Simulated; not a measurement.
Elements on the sites of an ideal wurtzite lattice, at a guessed lattice constant:

```yaml
crystal:
  lattice:
    - [0.00000, 0.00000, 6.16392]
    - [0.00000, 6.59026, 0.00000]
    - [-9.51222, -3.29513, 0.00000]
  atoms:
    - { symbol: Be, position: [0.50000, 0.06667, 0.80000] }
    - { symbol: Be, position: [0.50000, 0.66667, 0.00000] }
    - { symbol: O, position: [0.37800, 0.13333, 0.60000] }
    - { symbol: O, position: [0.87800, 0.46667, 0.60000] }
    - { symbol: O, position: [0.87800, 0.26667, 0.20000] }
    - { symbol: O, position: [0.87800, 0.86667, 0.40000] }
    - { symbol: O, position: [0.87800, 0.66667, 0.00000] }
    - { symbol: Mg, position: [0.00000, 0.13333, 0.60000] }
    - { symbol: Mg, position: [0.00000, 0.33333, 0.00000] }
    - { symbol: Mg, position: [0.00000, 0.93333, 0.20000] }
    - { symbol: Mg, position: [0.50000, 0.26667, 0.20000] }
    - { symbol: Zn, position: [0.50000, 0.86667, 0.40000] }
    - { symbol: Cd, position: [0.00000, 0.73333, 0.80000] }
    - { symbol: Cd, position: [0.00000, 0.53333, 0.40000] }
    - { symbol: Cd, position: [0.50000, 0.46667, 0.60000] }
    - { symbol: Te, position: [0.37800, 0.73333, 0.80000] }
    - { symbol: Te, position: [0.37800, 0.53333, 0.40000] }
    - { symbol: Te, position: [0.37800, 0.33333, 0.00000] }
    - { symbol: Te, position: [0.37800, 0.93333, 0.20000] }
    - { symbol: Te, position: [0.87800, 0.06667, 0.80000] }
```

Cell and atoms were relaxed without symmetry on coarser meshes and computed once more. Theory: DFT PBE, scalar-relativistic, plane waves, PAW.

Plane waves to 420 eV, a k mesh through Γ of 6×5×4 on the computed 20-atom cell and Gaussian smearing (0.10 eV); no spin polarisation.

The relaxation ran on 2×2×1 (shifted) and then 3×3×2 k points with a smearing of 0.1 eV, from sites shaken by 0.02 Å.

Q: What does the relaxation give?

A: A volume of 20.96 Å³/atom and a gap on the mesh of 0.22 eV. It lies 1.15 eV/atom below the elements' standard states (static lattices, no corrections for gases). The atoms leave their sites by 0.62 Å (root mean square) and 1.17 Å at most, and the cell stretches by up to 5.2 % at fixed volume, so the lattice hasn't survived.

```xyz
20
Lattice="0.1603 0.2179 6.2464 0.0409 6.6565 0.2304 -10.1188 -3.3905 -0.3600" Properties=species:S:1:pos:R:3 pbc="T T T"
Be   -7.3383   -1.8979    2.6697
Be   -0.4315    4.3699    3.6664
O    -6.0046   -1.2782    2.1809
O    -5.4364    1.0311    5.6991
O    -1.8012    1.1210    5.2537
O    -3.9342    4.8643    5.4792
O    -0.8053    4.2350    5.1161
Mg   -5.4506   -1.0285    0.2231
Mg   -0.3982    2.4549    5.8605
Mg   -2.0640    5.6898    5.6615
Mg   -1.7393    1.3096    3.3013
Zn   -4.3302    4.7460    3.5099
Cd   -7.2374    2.0681    0.1583
Cd   -3.6900    2.4714    5.7717
Cd   -6.2470    0.6860    3.5745
Te   -8.2594    2.4177    2.6944
Te   -4.1701    2.2996    2.4522
Te   -9.6577   -0.8476    1.9274
Te   -2.0983    5.5605    2.2954
Te   -7.6837   -1.7538    5.1109
```

Spin-orbit coupling is left out, which matters for the bands of heavy elements. The gap is read on a mesh, which can miss the band edges, so it can be too wide.

Cost: 2 runs of about 17 core-minutes in all (earlier runs that led there not counted), on Arm Neoverse V2 (shared hosts).